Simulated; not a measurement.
# BaO (rocksalt) under strain

BaO built on the rocksalt prototype, relaxed with r2SCAN. Space group Fm-3m (No. 225), cubic; conventional cell a = 5.544 Å, 21.30 Å³ an atom. Around Ba lie 6 O at 2.77 Å; around O lie 6 Ba at 2.77 Å.

The axes x, y and z are those of this cell:
```
CELL_PARAMETERS angstrom
0.00000 2.77194 2.77194
2.77194 0.00000 2.77194
2.77194 2.77194 0.00000
ATOMIC_POSITIONS crystal
Ba 0.00000 0.00000 0.00000
O 0.50000 0.50000 0.50000
```

Unstrained: With PBE the gap is 2.050 eV and direct, at X. r2SCAN gives a direct gap of 2.376 eV at X. The HSE06 gap is direct at X: 3.322 eV. Meshes: PBE 8×8×8, r2SCAN 8×8×8, HSE06 6×6×6. Strains are changes of length per length, and xy shears are angles. After each strain the atoms were relaxed again with r2SCAN within the symmetry that the strain leaves, so tilts or polar shifts that break it weren't tested; points keep the names that they have in the unstrained zone. The values are computed, spin-unpolarised, and not measurements.

Changes of the least gap in eV (an overlap counts as a negative gap):
```json
{"strain": "xy shear, engineering strain (angle) +5.67 %", "volume change (%)": "-0.1", "space group": "Immm", "PBE": "-0.007", "r2SCAN": "-0.006", "HSE06": "-0.008", "energy rise, r2SCAN (meV/atom)": "7.4"}
{"strain": "uniaxial -1.05 % along x", "volume change (%)": "-1.0", "space group": "I4/mmm", "PBE": "-0.101", "r2SCAN": "-0.103", "HSE06": "-0.100", "energy rise, r2SCAN (meV/atom)": "1.0"}
{"strain": "isotropic -2.04 % on every length", "volume change (%)": "-6.0", "space group": "Fm-3m", "PBE": "-0.224", "r2SCAN": "-0.226", "HSE06": "-0.229", "energy rise, r2SCAN (meV/atom)": "20.4"}
```

Xy shear, engineering strain (angle) +5.67 %. HSE06: the gap goes from 3.322 to 3.314 eV (-0.008 eV); the edges move from X to X → X [(1/2, 0, 1/2)]; least and direct gap lie within 0.04 eV, so its kind isn't settled. Stress change with r2SCAN, compression positive: xx -0.01, yy -0.01, zz -0.15, xy -1.98 GPa.

Uniaxial -1.05 % along x, other directions held. HSE06: the gap goes from 3.322 to 3.222 eV (-0.100 eV). Stress change with r2SCAN, compression positive: xx +1.47, yy +0.52, zz +0.52 GPa.

Isotropic -2.04 % on every length. HSE06: the gap goes from 3.322 to 3.093 eV (-0.229 eV). Stress change with r2SCAN, compression positive: xx +5.40, yy +5.40, zz +5.40 GPa. For HSE06, dE_g/d ln V = 3.7 eV over this step.

The runs are scalar-relativistic, without spin-orbit coupling.

The meshes of the hybrids are coarse, so their gaps aren't converged to the digits shown.

Wall times with 2 atoms in the input: PBE single point (4 runs), 0.64 to 1.2 s each; r2SCAN single point (4 runs), 1.2 to 2.3 s each; HSE06 single point (4 runs), 20 to 55 s each. They ran on 2 to 4 threads (processor not recorded). Launch command of the longest: `dft run input.yaml --threads 2 --pin off --max-ram 2211MiB --backend cpu --events-out ev --progress --plain --runs-dir out`. The times give a sense of scale, and aren't a controlled comparison. The program was a development build.
